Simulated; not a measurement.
Theory: DFT PBE, scalar-relativistic, plane waves, PAW. Cutoff 420 eV, Γ-centred meshes of about 0.25 Å⁻¹ or finer for metals and 0.3 Å⁻¹ for insulators (2π included), Gaussian smearing. Collinear spin where magnetic atoms keep a moment.

All energies are static (0 K, no zero-point motion).

Compare these two cells of MoCl, each relaxed at this level.

A. (no moments)

```cif
data_structure
_symmetry_space_group_name_H-M 'P4/nmm:1'
_symmetry_Int_Tables_number 129
_cell_length_a 2.9527
_cell_length_b 2.9527
_cell_length_c 9.1288
_cell_angle_alpha 90.000
_cell_angle_beta 90.000
_cell_angle_gamma 90.000
_cell_volume 79.59
loop_
_atom_site_label
_atom_site_type_symbol
_atom_site_symmetry_multiplicity
_atom_site_Wyckoff_symbol
_atom_site_fract_x
_atom_site_fract_y
_atom_site_fract_z
_atom_site_occupancy
Mo1 Mo 2 c 0.00000 0.50000 0.89671 1
Cl1 Cl 2 c 0.50000 0.00000 0.72247 1
```

B. (no moments)

```cif
data_structure
_symmetry_space_group_name_H-M 'R-3m:H'
_symmetry_Int_Tables_number 166
_cell_length_a 2.9978
_cell_length_b 2.9978
_cell_length_c 30.2247
_cell_angle_alpha 90.000
_cell_angle_beta 90.000
_cell_angle_gamma 120.000
_cell_volume 235.23
loop_
_atom_site_label
_atom_site_type_symbol
_atom_site_symmetry_multiplicity
_atom_site_Wyckoff_symbol
_atom_site_fract_x
_atom_site_fract_y
_atom_site_fract_z
_atom_site_occupancy
Mo1 Mo 6 c 0.33333 0.66667 0.87297 1
Cl1 Cl 6 c 0.66667 0.33333 0.93096 1
```

Question: Which form is favoured at zero pressure, and by what margin per atom?

Answer: B is lower, by 48 meV/atom. A has space group P4/nmm (No. 129), 19.9 Å³/atom and no gap on its mesh; B has space group R-3m (No. 166), 19.6 Å³/atom and no gap. Counting Cl atoms around Mo (those within 1.25 times the shortest such distance or 1.15 times the sum of covalent radii), A has Mo 4 and B has Mo 3. In A, Mo is surrounded by 4 Cl at 2.62 Å and 8 Mo at 2.81–2.95 Å; around Cl lie 4 Mo at 2.62 Å and 4 Cl at 2.95 Å. In B, Mo has 3 Cl at 2.46 Å and 9 Mo at 2.96–3.00 Å; Cl has 3 Mo at 2.46 Å and 6 Cl at 3.00 Å. Both come from trial cells of a structure search, whose lowest cell (C2/m, 20.8 Å³/atom) lies 246 meV/atom below the lower of the two.

Weakly bound directions are ill-defined at this level, which has no dispersion term (P4/nmm, R-3m), and this can change margins and order among such cells. Trial moments fell under 0.15 μB along the way in P4/nmm and R-3m; another start might hold them. With atoms moved at random, B (by 246 meV/atom) fell into a lower structure. A had no clear such test and can be a saddle point. Some structure types and database cells were kept out of the candidates from the start, so a known form may be missing.

The preference for B is one between two unfavourable arrangements, since both lie far above the C2/m cell. Each is a double sheet of Mo capped by Cl, with formally monovalent Mo keeping most of its d electrons for metal–metal bonding. B has fewer but shorter Mo–Cl contacts, 3 at 2.46 Å against 4 at 2.62 Å, as expected when the same bonding capacity is shared among fewer neighbours. Its Mo–Mo contacts are more numerous but no shorter than those in A, so stronger individual metal–metal bonds can't explain its lower energy; the firmer Mo–Cl bonding probably contributes.

In both cells the metal net holds neighbouring Cl atoms well inside their usual van der Waals contact, which costs repulsion. B has the slab pattern of zirconium monochloride, though Mo brings more d electrons than Zr. B fell into a lower structure when its atoms were moved at random, and distortion or clustering of the metal, familiar from molybdenum dichloride, may be what lowers the energy. Stability against decomposition into Mo metal and higher chlorides remains untested.

Wall-clock times, where recorded: PBE cell relaxation (5 runs, 4 atoms), 49 s to 12 min each on 1 to 4 threads; PBE phonon run, 12 min on 3 threads. They ran on Arm Neoverse V2. Launch command of the longest: `dft run input.yaml --threads 3 --pin off --max-ram 7680MiB --backend cpu --events-out ev --progress --plain --runs-dir out`. This isn't a like-for-like benchmark. The hosts were shared with other jobs. The program was a development build.
